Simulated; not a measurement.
EuO with scf.mixing.preconditioner changed

All numbers are calculated (PBE+U (Eu 3 eV), collinear spin, no spin-orbit coupling; PAW set soft_2, 420 eV, k-mesh 10×10×10), not measured. These are the settings of the reference run.

Cell:

```yaml
crystal:
  lattice:
    - [0.00000, 2.56359, 2.56359]
    - [2.56359, 0.00000, 2.56359]
    - [2.56359, 2.56359, 0.00000]
  atoms:
    - { symbol: Eu, position: [0.50000, 0.50000, 0.50000] }
    - { symbol: O, position: [0.00000, 0.00000, 0.00000] }
```

The reference run of this cell is solved again as a single point with these keys changed:

| key | reference run | changed run |
| --- | --- | --- |
| scf.mixing.preconditioner | not typed | local_kerker |

**Question.** Does this change matter?

**Answer.** 

```
                                    quantity  reference run  changed run
energy, changed less reference (meV an atom)              0          0.0
                              pressure (GPa)            0.0          0.0
                        largest force (eV/Å)           0.00         0.00
                        gap on the mesh (eV)           0.00         0.00
                     moment of the cell (μB)           7.00         7.00
```

The results hardly move, so this setting matters little here, or the typed value is the one that the program takes anyway. It took 15 iterations.

Caveats: the reference run: bands were filled unevenly over the k points at some point of the run; the reference run: open f or d shells may hold a state above the lowest; a single point, atoms not relaxed again.

Cost: of two timed runs behind this (inputs of 2 atoms), the shorter took 1.2 s of wall time and the longer 5.2 s, on 8 threads of Arm Neoverse V2. For example: PBE+U cell relaxation, 5.2 s. Launch command: `dft run input.yaml --threads 8 --pin off --max-ram 14336MiB --backend cpu --events-out ev --progress --plain --runs-dir out`. The hosts were shared, so the times are rough. The program was a development build.
